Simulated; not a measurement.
A crystal relaxed with r2SCAN in a PAW code has space group P-42_1m (No. 113) and a = 4.584 Å, c = 6.084 Å.

```json
{"atom": "Xx", "site": "2c", "x": "0.0000", "y": "0.5000", "z": "0.1313"}
{"atom": "O", "site": "4e", "x": "0.6865", "y": "0.8135", "z": "0.1420"}
{"atom": "Ge", "site": "2c", "x": "0.0000", "y": "0.5000", "z": "0.6181"}
{"atom": "O", "site": "4e", "x": "0.7006", "y": "0.7994", "z": "0.6091"}
```

r2SCAN gives a direct gap of 1.85 eV at Γ. HSE06 gives a direct gap of 2.99 eV at Γ. Meshes: r2SCAN 6×6×4, HSE06 4×4×4. r2SCAN's ε∞ is 4.0 along x and y, 4.4 along z.

Question: Which element is Xx?
A. Sn
B. Si
C. Zr
D. Pb

Answer: A. Xx is Sn: SnGeO4 on the sites of the rutile structure (relaxed group P-42_1m). Around Sn lie 6 O at 2.03–2.06 Å; around O lie 1 Ge at 1.90 Å and 2 Sn at 2.03–2.06 Å; around Ge lie 6 O at 1.90–1.94 Å; around O lie 2 Ge at 1.90–1.94 Å and 1 Sn at 2.05 Å.

The cell comes from a prototype generator: it can be a known phase or a hypothetical one. Spin polarisation is off.

No spin-orbit coupling is included; it can move band edges with weight on the heavy atoms by tenths of an eV.

The meshes of the hybrids are coarse, so their gaps aren't converged to the digits shown.

For a response run the program warns that the ground state's bands aren't all converged, so ε∞ carries an extra error.

Timing: 7 timed runs behind this (inputs of 12 atoms) needed 4.9 to 94 s of wall time each (median 19 s), on one NVIDIA H100 GPU, with 2 threads of AMD EPYC 7R13 (Zen 3). Among them: r2SCAN single point, 4.9 s; r2SCAN relaxation, 16 s; HSE06 single point, 82 s. This isn't a like-for-like benchmark. The hosts were shared, so the times are rough. The program was a development build.
